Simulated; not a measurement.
Polymorphs of Ta2Al5

All numbers below come from DFT PBE, scalar-relativistic, plane waves, PAW. Settings: cutoff 420 eV, Γ-centred meshes spaced at most about 0.3 Å⁻¹, and about 0.25 Å⁻¹ or finer for metals (2π included), Gaussian smearing. No spin polarisation.

The zero of energy is the elements' standard structures at the same level; no fitted shifts are applied.

These are static total energies at zero pressure. The comparison covers the computed candidates alone. For metals, differences of a few meV/atom aren't resolved. These runs have no spin–orbit coupling, which can matter for Ta.

Invented guesses were relaxed alike, and ends that match in structure were merged. ΔE counts from the first row. Coordination counts all near atoms (those within 1.25 times the shortest distance at each site; a plus sign parts nearer from farther groups; a slash parts the counts of unlike sites). The ends were matched against large subsets of the Crystallography Open Database and the Materials Project, so a missing match doesn't prove that a structure is unreported.

```tsv
#	reached from	type and space group	atoms	Å³/atom	coordination	ΔE (meV/atom)	gap on mesh (eV)	in databases
1	a cell proposed by chemical analogy	C2/m (No. 12)	7	16.3	Ta 12, Al 12	0	0.00	no match
2	a cell proposed by chemical analogy	P4/mbm (No. 127)	14	17.7	Ta 12, Al 10	29	0.00	no match
3	a relaxed cell, shaken at random and relaxed again	P2/m (No. 10)	7	17.0	Ta 13, Al 10	47	0.00	no match
4	random cell	Cmmm (No. 65)	7	17.3	Ta 12, Al 10/9+1	80	0.00	no match
5	random cell	C2/m (No. 12)	7	18.3	Ta 11, Al 10	136	0.00	no match
6	random cell	C2/m (No. 12)	7	16.6	Ta 12, Al 10/11/10+2	174	0.00	no match
7	Ta2O5 type (C2), changed on relaxing	C2/m (No. 12)	7	16.7	Ta 10+2, Al 10/10+4	184	0.00	no match
8	Ga2Te5 type (I4/m), changed on relaxing	I4/mmm (No. 139)	7	18.0	Ta 10, Al 9+2/4+8	262	0.00	no match
```

The lowest: Space group C2/m (No. 12), monoclinic, a = 9.503 Å, b = 3.837 Å, c = 6.282 Å, β = 96.4°. Around Ta lie 11 Al at 2.73–2.99 Å and 1 Ta at 2.89 Å; Al on a site of symmetry m has 7 Al at 2.74–3.02 Å and 5 Ta at 2.83–2.99 Å; Al on a second site of symmetry m is surrounded by 8 Al at 2.74–2.92 Å and 4 Ta at 2.87–2.92 Å; Al on a site of symmetry 2/m has 4 Ta at 2.73 Å and 8 Al at 2.87–2.92 Å. Its energy over the elements is −0.22 eV/atom. Whether it is stable depends on the other phases of the system, which aren't compared here. An observed structure of this formula, if there is one, may be missing.

```
Ta Al
1.0
     4.75171   -1.91851    0.00000
     4.75171    1.91851    0.00000
    -0.69670    0.00000    6.24312
Ta Al
2 5
Direct
  0.43475 0.43475 0.28121
  0.56525 0.56525 0.71879
  0.85439 0.85439 0.57522
  0.71842 0.71842 0.14467
  0.14561 0.14561 0.42478
  0.28158 0.28158 0.85533
  0.00000 0.00000 0.00000
```

The second: Space group P4/mbm (No. 127), tetragonal, a = 9.342 Å, c = 2.837 Å. Ta has 10 Al at 2.78–2.85 Å and 2 Ta at 2.84 Å; around Al on a site of symmetry mmm lie 4 Ta at 2.78 Å and 6 Al at 2.78–2.84 Å; Al on a site of symmetry m is surrounded by 5 Al at 2.78–2.86 Å, 4 Ta at 2.82–2.85 Å and 1 Al at 3.07 Å. Counting all near atoms, the first has Ta 12, Al 12 and the second has Ta 12, Al 10. Cells relaxed within their symmetry can be saddle points.

```
CELL_PARAMETERS angstrom
9.34211 0.00000 0.00000
0.00000 9.34211 0.00000
0.00000 0.00000 2.83660
ATOMIC_POSITIONS crystal
Ta 0.68082 0.81918 0.50000
Ta 0.31918 0.18082 0.50000
Ta 0.81918 0.31918 0.50000
Ta 0.18082 0.68082 0.50000
Al 0.50000 0.00000 0.00000
Al 0.94044 0.79200 0.00000
Al 0.05956 0.20800 0.00000
Al 0.29201 0.44044 0.00000
Al 0.70800 0.55956 0.00000
Al 0.00000 0.50000 0.00000
Al 0.20800 0.94044 0.00000
Al 0.79200 0.05956 0.00000
Al 0.44044 0.70800 0.00000
Al 0.55956 0.29201 0.00000
```

Some types were kept out of the candidates beforehand, so the set may lack a known form.
